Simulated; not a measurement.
# CeO2 (Fm-3m): the equilibrium volume

At what volume is CeO2 (Fm-3m) free of pressure? The start comes from a prototype table, not from a measured structure.

Computed with an electronic-structure code (DFT PBE+U (U_eff = 4.5 eV on Ce 4f), scalar-relativistic, plane waves, PAW, unless a step's input says otherwise).

4 further runs of the same task are left out: 4 set aside as unsound or not needed.

### 1 The structure to begin with

Symmetry: Fm-3m, No. 225, cubic system. The conventional cell has a = 5.428 Å, b = 5.428 Å, c = 5.428 Å, α = 90.00°, β = 90.00°, γ = 90.00°. Ce (site symmetry m-3m) is surrounded by 8 O at 2.35 Å. Around O (site symmetry -43m) lie 4 Ce at 2.35 Å.

As a file:

```
CELL_PARAMETERS angstrom
0.00000 2.71385 2.71385
2.71385 0.00000 2.71385
2.71385 2.71385 0.00000
ATOMIC_POSITIONS crystal
Ce 0.00000 0.00000 0.00000
O 0.25000 0.25000 0.25000
O 0.75000 0.75000 0.75000
```

### 2 The first run (PBE+U, 6×6×6 mesh)

The input, input.yaml:

```yaml
crystal:
  lattice:
    - [0.0, 2.71384724, 2.71384724]
    - [2.71384724, 0.0, 2.71384724]
    - [2.71384724, 2.71384724, 0.0]
  atoms:
    - { symbol: Ce, position: [0.0, 0.0, 0.0] }
    - { symbol: O, position: [0.25, 0.25, 0.25] }
    - { symbol: O, position: [0.75, 0.75, 0.75] }
basis:
  ecutwfc: 420
kpoints:
  mp_grid: { grid: [6, 6, 6] }
hamiltonian:
  xc: pbe
  hubbard: { sites: [{ species: Ce, l: f, u_eff: 4.5 }] }
scf:
  occupations: { method: gaussian, width: 0.1 }
output:
  forces: true
  stress: true
  eigenvalues: true
```

On the command line:

```sh
$ dft run input.yaml --threads 8 --pin off --max-ram 14336MiB --backend cpu --events-out ev --progress --plain --runs-dir out
```

Log:

```text
Warning: RAYON_NUM_THREADS=8 ignored (pool sized by the plan → 8); use --threads N
Ce: projections on atomic orbitals take those of the free atom [Kr 4d10] 4f1 5s2 5p6 5d1 6s2, of charge +0.00 (hamiltonian.pseudopotentials.projection_atoms); the dataset's partial waves leave at most 1.4e-5 of an orbital's norm unspanned inside its sphere
O: projections on atomic orbitals take those of the free atom [He] 2s2 2p4, of charge +0.00 (hamiltonian.pseudopotentials.projection_atoms); the dataset's partial waves leave at most 1.9e-8 of an orbital's norm unspanned inside its sphere
band count auto-derived: 22, from the close of a first SCF at 16 (N_el = 24.0; filled up to band 12; 16 by the electrons, moments and atoms)
Engine: dft, x86_64-unknown-linux-gnu
Pseudopotentials: kind: paw
Pseudopotential: Ce, paw, valence charge 12, recommended cutoff 420 eV (normal), Ce.paw
Pseudopotential: O, paw, valence charge 6, recommended cutoff 420 eV (normal), O.paw
Functional definition: PBE
  parameter kappa = 0.804
  parameter beta = 0.06672455060314922
  exchange = pbe_x(kappa = kappa, mu = beta*pi^2/3)
  correlation = pbe_c(beta = beta)
Crystal: 3 atoms, lattice volume = 39.975 Å³
Basis set: ecut = 420 eV, 749 PW (Γ), exchange–correlation on 54×54×54 points (8 copies of the dense FFT grid, shifted against one another)
Bands: 16, of which v1, the nominal top of the filled ones, is band 12 counted from 1 (11 counted from 0)
Symmetry: 48 space group operations
Space group: Fm-3m (ITA 225), of the structure as read, at distance tolerance 3.4e-5 Å
k-points: 16 of 216
Non-local potential: Ce, projectors of the file, l = 0: 3, l = 1: 2, l = 2: 2, l = 3: 3
Non-local potential: O, projectors of the file, l = 0: 2, l = 1: 2, l = 2: 1
PAW form: soft (Blöchl's): semilocal exchange-correlation on the pseudo side does not see the compensation charge
PAW one-centre angular grid: Ce, 590 points (default); XC on 64 Gauss nodes
PAW one-centre angular grid: O, 110 points (default); XC on 64 Gauss nodes
Initial density: superposition of atomic densities (chi_scale 0.1, normalization cell, long waves kept (reshape's long-wave potential 0.00 eV rms))
Initial wavefunctions: pseudopotential atomic-orbital guess
Functional: x = pbe(κ = 0.804, μ = 0.2195149727645171), c = pbe(β = 0.06672455060314922)
SCF iter   1: F=—  HF=-7718.189820 eV  |F-HF|=—  |Δ(HF+E_count)|=         —  Δρ=2.17e-1  dr2=1.14e1  ethr=3.10e-3  ⟨swp⟩=4.5  Hψ=1227  notcnv=0
preconditioner: auto → none  [insulator: Δε(μ)=5.893 eV  Ē_g=15.196 eV  σ=0.100 eV  W_gap=1.00  n_scr=14 (ndim 8)  ℏωp=27.5 eV  f_vac=0.002  D(μ)=0.00/eV (n_scr^D=0)  ε∞_Penn≈4.3]
SCF iter   2: F=—  HF=-7717.965384 eV  |F-HF|=—  |Δ(HF+E_count)|=   2.24e-1  Δρ=4.08e-1  dr2=8.08e1  ethr=3.10e-3  ⟨swp⟩=6.1  Hψ=974  notcnv=0  recentre
SCF iter   3: F=—  HF=-7716.357454 eV  |F-HF|=—  |Δ(HF+E_count)|=    1.61e0  Δρ=1.62e-1  dr2=6.96e0  ethr=3.10e-3  ⟨swp⟩=5.4  Hψ=1195  notcnv=0  defer=5
SCF iter   4: F=—  HF=-7714.854612 eV  |F-HF|=—  |Δ(HF+E_count)|=    1.50e0  Δρ=1.12e-1  dr2=2.73e0  ethr=3.10e-3  ⟨swp⟩=4.6  Hψ=862  notcnv=0  defer=1
SCF iter   5: F=—  HF=-7714.054305 eV  |F-HF|=—  |Δ(HF+E_count)|=   8.00e-1  Δρ=3.60e-2  dr2=1.32e-1  ethr=3.10e-3  ⟨swp⟩=5.1  Hψ=764  notcnv=0  defer=1
SCF iter   6: F=—  HF=-7714.039692 eV  |F-HF|=—  |Δ(HF+E_count)|=   1.46e-2  Δρ=1.99e-2  dr2=1.33e-1  ethr=5.52e-4  ⟨swp⟩=4.7  Hψ=662  notcnv=0  defer=2
SCF iter   7: F=—  HF=-7714.028756 eV  |F-HF|=—  |Δ(HF+E_count)|=   1.09e-2  Δρ=6.84e-3  dr2=1.30e-2  ethr=5.52e-4  ⟨swp⟩=3.1  Hψ=434  notcnv=0
SCF iter   8: F=—  HF=-7714.030945 eV  |F-HF|=—  |Δ(HF+E_count)|=   2.19e-3  Δρ=6.55e-3  dr2=1.88e-2  ethr=5.43e-5  ⟨swp⟩=3.6  Hψ=563  notcnv=0
SCF iter   9: F=—  HF=-7714.030324 eV  |F-HF|=—  |Δ(HF+E_count)|=   6.20e-4  Δρ=5.99e-3  dr2=1.60e-2  ethr=5.43e-5  ⟨swp⟩=1.1  Hψ=265  notcnv=0
SCF iter  10: F=—  HF=-7714.027621 eV  |F-HF|=—  |Δ(HF+E_count)|=   2.70e-3  Δρ=2.76e-4  dr2=3.41e-5  ethr=5.43e-5  ⟨swp⟩=3.2  Hψ=504  notcnv=0
SCF iter  11: F=—  HF=-7714.027623 eV  |F-HF|=—  |Δ(HF+E_count)|=   1.97e-6  Δρ=9.74e-5  dr2=3.29e-6  ethr=1.42e-7  ⟨swp⟩=2.2  Hψ=393  notcnv=0
SCF iter  12: F=—  HF=-7714.027623 eV  |F-HF|=—  |Δ(HF+E_count)|=   4.56e-8  Δρ=5.43e-5  dr2=1.37e-6  ethr=1.37e-8  ⟨swp⟩=1.7  Hψ=284  notcnv=0
SCF iter  13: F=-7714.027623 eV  HF=-7714.027623 eV  |F-HF|=5.04e-10  |Δ(HF+E_count)|=   2.10e-7  Δρ=1.50e-6  dr2=6.43e-10  ethr=4.17e-10  ⟨swp⟩=8.1  Hψ=1833  notcnv=0
SCF 1, on 16 bands, converged in 13 iterations: F = -7714.027623 eV; the run's SCF on all bands comes behind
The result of the SCF on 16 bands, without a stress, told ahead of the SCF on all bands, whose result is the run's:
SCF converged after 13 iterations
Free energy (F): -7714.027623 eV
Harris-Foulkes:  -7714.027623 eV  (|F-HF|=5.04e-10)
Internal energy: -7714.027623 eV  (E = F + TS)
E sigma→0 (E₀):  -7714.027623 eV
Fermi energy:    12.457825 eV
--- Per-component energies (eV) ---
  E_band       = 26.694032
  E_kinetic    = 746.594007
  E_local      = -921.377307  (includes V_loc(G=0)·N_el)
  E_nonlocal   = 19.367248
  E_hartree    = 328.651008
  E_xc         = -383.288459
  E_vxc        = -451.896114  (∫ρ·V_xc dr)
  E_hubbard    = 1.555013  (on-site DFT+U / exact-exchange correction)
  E_vhub       = 1.424341  (the Hubbard potential's part of the band-sum identity)
  E_paw        = -5781.420917  (= ΣΔE_a)
  E_vpaw       = -24.725363  (= ΣTr[D̂ρ^β])
  E_aug_tail   = 0.004867  (compensation charges beyond the density's cutoff)
  E_ewald      = -1724.113082
  E_smearing   = -0.000000  (= −TS)
  E_closure    = 0.000000  (closes the sum)
  Σ components = -7714.027623   (vs F -7714.027623, Δ=0.00e0)
--- Forces (eV/Å), atoms counted from 1 ---
  atom   1  Ce    -0.00000000     0.00000000    -0.00000000
  atom   2  O     -0.00000000    -0.00000000     0.00000000
  atom   3  O     -0.00000000     0.00000000    -0.00000000
  max |Σ_I F_I| component: 2.78e-17 eV/Å
--- Band table (eV; the first three rows and the last of 16) ---
  k-point 0: bands = ["-22.1104", "-5.0443", "-4.2313", "-4.2313", "-4.2313", "-3.9750", "7.3704", "7.3704", "7.3704", "10.8961", "10.8961", "10.8961", "13.7817", "14.0842", "14.0842", "14.0842"]
  k-point 1: bands = ["-22.0660", "-6.0985", "-4.2861", "-4.2861", "-4.2331", "-3.0701", "7.6191", "7.6191", "8.0461", "10.6109", "10.7474", "10.7474", "13.8156", "14.0500", "14.0500", "14.0860"]
  k-point 2: bands = ["-21.9750", "-7.0959", "-4.6635", "-4.3914", "-4.3914", "-1.8590", "8.0725", "8.0725", "9.3578", "10.2278", "10.5951", "10.5951", "13.8298", "13.9557", "13.9557", "14.0484"]
  k-point 15: bands = ["-21.8668", "-7.4125", "-6.3641", "-4.7747", "-2.9380", "-1.3891", "7.9042", "9.3626", "10.1628", "10.3462", "10.5582", "10.7471", "13.7780", "13.8674", "13.9093", "14.0088"]
Bands: 22, of which v1, the nominal top of the filled ones, is band 12 counted from 1 (11 counted from 0)
Initial density: handed on by an earlier stage of this run
iter 1 solved again at ethr=4.75e-9 eV; its pass at ethr=3.10e-3 eV (dr2=1.14e-6 eV) is discarded
SCF iter   1: F=—  HF=-7714.027622 eV  |F-HF|=—  |Δ(HF+E_count)|=         —  Δρ=1.49e-6  dr2=6.37e-10  ethr=4.75e-9  ⟨swp⟩=3.7  Hψ=2835  notcnv=0
preconditioner: auto → none  [insulator: Δε(μ)=2.438 eV  Ē_g=12.131 eV  σ=0.100 eV  W_gap=1.00  n_scr=14 (ndim 8)  ℏωp=27.5 eV  f_vac=0.037  D(μ)=0.00/eV (n_scr^D=0)  ε∞_Penn≈6.2]
SCF iter   2: F=-7714.027623 eV  HF=-7714.027623 eV  |F-HF|=1.88e-9  |Δ(HF+E_count)|=   2.47e-7  Δρ=2.24e-6  dr2=2.00e-9  ethr=2.65e-12  ⟨swp⟩=6.5  Hψ=1306  notcnv=0
SCF 2 converged in 2 iterations: F = -7714.027623 eV  dr2 = 2.00e-9
SCF converged after 15 iterations (13 of them on 16 bands)
Free energy (F): -7714.027623 eV
Harris-Foulkes:  -7714.027623 eV  (|F-HF|=1.88e-9)
Internal energy: -7714.027623 eV  (E = F + TS)
E sigma→0 (E₀):  -7714.027623 eV
Fermi energy:    12.457826 eV
--- Per-component energies (eV) ---
  E_band       = 26.693920
  E_kinetic    = 746.594441
  E_local      = -921.377955  (includes V_loc(G=0)·N_el)
  E_nonlocal   = 19.366822
  E_hartree    = 328.651714
  E_xc         = -383.288560
  E_vxc        = -451.896244  (∫ρ·V_xc dr)
  E_hubbard    = 1.554987  (on-site DFT+U / exact-exchange correction)
  E_vhub       = 1.424312  (the Hubbard potential's part of the band-sum identity)
  E_paw        = -5781.420857  (= ΣΔE_a)
  E_vpaw       = -24.725240  (= ΣTr[D̂ρ^β])
  E_aug_tail   = 0.004867  (compensation charges beyond the density's cutoff)
  E_ewald      = -1724.113082
  E_smearing   = -0.000000  (= −TS)
  E_closure    = -0.000000  (closes the sum)
  Σ components = -7714.027623   (vs F -7714.027623, Δ=0.00e0)
--- Forces (eV/Å), atoms counted from 1 ---
  atom   1  Ce     0.00000000     0.00000000     0.00000000
  atom   2  O      0.00000000    -0.00000000     0.00000000
  atom   3  O     -0.00000000    -0.00000000    -0.00000000
  max |Σ_I F_I| component: 3.24e-17 eV/Å
--- Stress (GPa, compression-positive) ---
        4.538174       0.000000       0.000000
       -0.000000       4.538174      -0.000000
        0.000000      -0.000000       4.538174
  P = ⅓ Tr σ = 4.5382 GPa (45.382 kbar)
--- Band table (eV; the first three rows and the last of 16) ---
  k-point 0: bands = ["-22.1104", "-5.0443", "-4.2313", "-4.2313", "-4.2313", "-3.9750", "7.3704", "7.3704", "7.3704", "10.8961", "10.8961", "10.8961", "13.7817", "14.0842", "14.0842", "14.0842", "14.4455", "14.4455", "14.4455", "16.8546", "16.8546", "18.0674"]
  k-point 1: bands = ["-22.0659", "-6.0985", "-4.2861", "-4.2861", "-4.2331", "-3.0701", "7.6191", "7.6191", "8.0461", "10.6109", "10.7474", "10.7474", "13.8156", "14.0500", "14.0500", "14.0860", "14.2685", "14.3433", "14.3433", "17.2233", "17.2233", "18.8109"]
  k-point 2: bands = ["-21.9750", "-7.0959", "-4.6635", "-4.3914", "-4.3914", "-1.8590", "8.0725", "8.0725", "9.3578", "10.2278", "10.5951", "10.5951", "13.8298", "13.9557", "13.9557", "14.0484", "14.0899", "14.3329", "14.3329", "17.5916", "17.5916", "19.3667"]
  k-point 15: bands = ["-21.8668", "-7.4125", "-6.3641", "-4.7746", "-2.9380", "-1.3891", "7.9042", "9.3626", "10.1628", "10.3461", "10.5581", "10.7471", "13.7781", "13.8675", "13.9094", "14.0088", "14.1861", "14.1981", "14.3887", "17.1181", "18.4929", "19.3944"]
Occupation matrices written to <dir>
```

It took 1.2 s on 8 threads of Intel Xeon Platinum 8259CL at 2.50GHz (Skylake/Cascade Lake), shared host; peak memory 0.41 GiB.

In short: volume 13.325 Å³/atom, pressure 4.54 GPa, gap on the mesh 2.44 eV.

[end of part 1 of 2]
